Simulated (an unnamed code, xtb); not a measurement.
**Ligand exchange: BH(CH3)(OH) + C3H8S → BH(CH3)(SH) + C3H8O**

Species: BH(CH3)(OH), singlet; C3H8S (1-propanethiol) `CCCS`, singlet; BH(CH3)(SH), singlet; C3H8O (1-propanol) `CCCO`, singlet. The partners trade OH for SH: B–OH and C–SH bonds give way to B–SH and C–OH.

Shapes, held fixed at every level: PBE0-D4/def2-TZVP. Flexible molecules stand in one conformer, not always the lowest. Programs: unnamed code, xtb 6.7.1, xtb 6.7.1 later snapshot. Electronic energies: no zero-point or thermal term.

```csv
level,kind,ΔE (kJ/mol),less CCSD(T)/CBS estimate,core time (sum over the molecules)
GFN2-xTB,semi-empirical,+61.1,-24.5,–
PBE-D4/def2-TZVPP,GGA,+78.3,-7.3,26 s
r2SCAN-D4/def2-TZVPP,meta-GGA,+80.0,-5.6,48 s
B3LYP-D4/def2-TZVPP,global hybrid,+84.1,-1.5,43 s
PBE0-D4/def2-TZVPP,global hybrid,+79.6,-6.0,28 s
wB97M-V/def2-TZVPP,range-separated hybrid,+85.6,0.0,1.8 min
CCSD(T)/def2-TZVPP,coupled cluster or CI,+83.6,-2.0,15 min
CCSD/def2-TZVPP,coupled cluster or CI,+83.6,-2.0,–
CCSD(T)/CBS estimate,coupled cluster or CI,+85.6,0.0,18 min
```

The highest level, CCSD(T)/CBS estimate, gives ΔE = +85.6 kJ/mol; the levels span +61.1 to +85.6. The column of differences is taken from that level and isn't an error. No measured value is set beside it here. The CBS estimate extrapolates MP2 from def2-TZVPP and def2-QZVPP and adds CCSD(T) − MP2 in the triple-zeta set, cores frozen. Core time is wall time times threads, on shared x86 and Arm servers, and rough.

Exchange of OH for SH at boron is strongly uphill at every level, so boron keeps the oxygen and carbon the sulfur. Carbon also binds oxygen more strongly than sulfur, but the preference is greater at boron. The B–O bond is more polar, and the compact oxygen 2p lone pair donates into boron's empty p orbital more effectively than the diffuse sulfur 3p pair. The saturated carbon in the thiol and alcohol has no comparable low-lying acceptor orbital, so forming C–O recovers only part of what is lost at boron.

CCSD and CCSD(T) both give +83.6 kJ/mol in the same basis, which shows that the triples contributions cancel between the two sides, as expected for closed-shell species with matching numbers of bonds. The exact match of wB97M-V with the extrapolated value is probably partly fortuitous, since it lies slightly above CCSD(T) in the shared basis. GFN2-xTB gets the direction right but markedly underestimates the preference. The reaction energy says nothing about the barrier to exchange.

Time and hardware: 32 of the runs behind this (inputs of 8 to 12 atoms), on 1 to 4 threads of various Arm Neoverse and Intel Xeon processors (where recorded). Among them: xtb (4 runs), each on one thread; PBE0-D4/def2-TZVPP single point in the unnamed code (4 runs), 1.2 to 2.7 s each on 2 to 4 threads; wB97M-V/def2-TZVPP single point in the unnamed code (4 runs), 4.3 to 10 s each on 2 to 4 threads; PBE0-D4/def2-TZVP vibrational analysis in the unnamed code (3 runs), 39 s to 2.4 min each on 2 threads. Each time covers all that its run computed. Some hosts were shared, so the times are rough. The unnamed code was a development build.
